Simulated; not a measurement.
Theory: DFT PBE, scalar-relativistic, plane waves, PAW. All cells share a 420 eV cutoff and Γ-centred k meshes spaced at most about 0.3 Å⁻¹ (about 0.25 or finer for metals, 2π included). No spin polarisation.

All energies are static (0 K, no zero-point motion).

Two relaxed structures of Sc5Te:

A. Space group P-62m (No. 189), hexagonal, a = 5.668 Å, c = 5.048 Å. Sc on a site of symmetry m2m is surrounded by 2 Te at 3.10 Å and 10 Sc at 3.11–3.35 Å; around Sc on a site of symmetry -6 lie 9 Sc at 3.18–3.27 Å and 3 Te at 3.27 Å; Te is surrounded by 12 Sc at 3.10–3.27 Å.

B. Space group P-6m2 (No. 187), hexagonal, a = 3.512 Å, c = 14.326 Å. Around Sc on a site of symmetry 3m lie 3 Te at 2.92 Å, 3 Sc at 3.27 Å and 6 Sc at 3.51 Å; around Sc on a second site of symmetry 3m lie 6 Sc at 3.22–3.27 Å and 6 Sc at 3.51 Å; Sc on a site of symmetry -6m2 has 6 Sc at 3.22 Å and 6 Sc at 3.51 Å; Te is surrounded by 6 Sc at 2.92 Å and 6 Te at 3.51 Å.

Task: Which would you expect to be lower, and how large is the difference?

Result: A is lower, by 66 meV/atom. A has Sc and Te ordered on hcp sites, space group P-62m (No. 189), 23.4 Å³/atom and no gap on its mesh; B has space group P-6m2 (No. 187), 25.5 Å³/atom and no gap. Counting Sc atoms around Te (those within 1.25 times the shortest such distance or 1.15 times the sum of covalent radii, 1.27 where that leaves under three), A has Te 12 and B has Te 6. The denser one is the lower, and pressure would at first widen the difference. Both come from invented guesses. The lowest form computed isn't among them: it has space group P4/mmm (No. 123), 24.0 Å³/atom and lies 32 meV/atom below the best shown.

Spin–orbit coupling, which can matter for Te, is left out. Cells relaxed within their symmetry can be saddle points. Some types were kept out of the candidates beforehand, so the set may lack a known form.
